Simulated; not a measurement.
InAs: all-electron results

```
In As
1.0
     4.36496    0.00000    0.00000
    -2.18248    3.78017    0.00000
     0.00000    0.00000    7.17346
In As
2 2
Direct
  0.33333 0.66667 0.00075
  0.66667 0.33333 0.50075
  0.33333 0.66667 0.37525
  0.66667 0.33333 0.87525
```

Atoms are numbered in the order listed.

The cell was built from the wurtzite type and relaxed in the same program, and has space group P6_3mc; it needn't be a known or the stable phase.

No spin–orbit coupling, which matters for the heavy atoms here.

Levels of theory: DFT, PBE, all-electron LAPW, scalar-relativistic; DFT, PBE, PAW with the program's default frozen-core files, scalar-relativistic.

For LAPW: a Γ-centred 11×11×6 k mesh, Fermi–Dirac smearing of 0.08 eV, basis error target 1 meV/atom, no spin polarisation. PAW takes a cutoff of 420 eV at this cell. The runs share mesh, smearing and spin set-up. Values come from LAPW unless marked.

| Property | Result |
| --- | --- |
| Density of states at the Fermi level (0.2 eV bin) | 0.00 states/eV per cell |
| Bader charges (from the PAW run) | In1 +0.75, As3 -0.75 e |
| Volume per atom | 29.59 Å³ |
| Pressure at this cell | 0.1 kbar |

(1) Predict this quantity. Band gap.

(2) Give the computed value. Löwdin charges (with 0.07 e of the cell spilling out of the atomic basis, so their sizes and signs hang on that basis).

Results:

(1) None at this level of theory (metallic, semimetallic, or a small gap that the functional closes).

(2) In1 0.24, As3 -0.20 e.

Time and hardware: of two timed runs behind this (inputs of 4 atoms), the shorter took 82 s of wall time and the longer 3.8 min, on one thread (processor not recorded). The program was a development build.
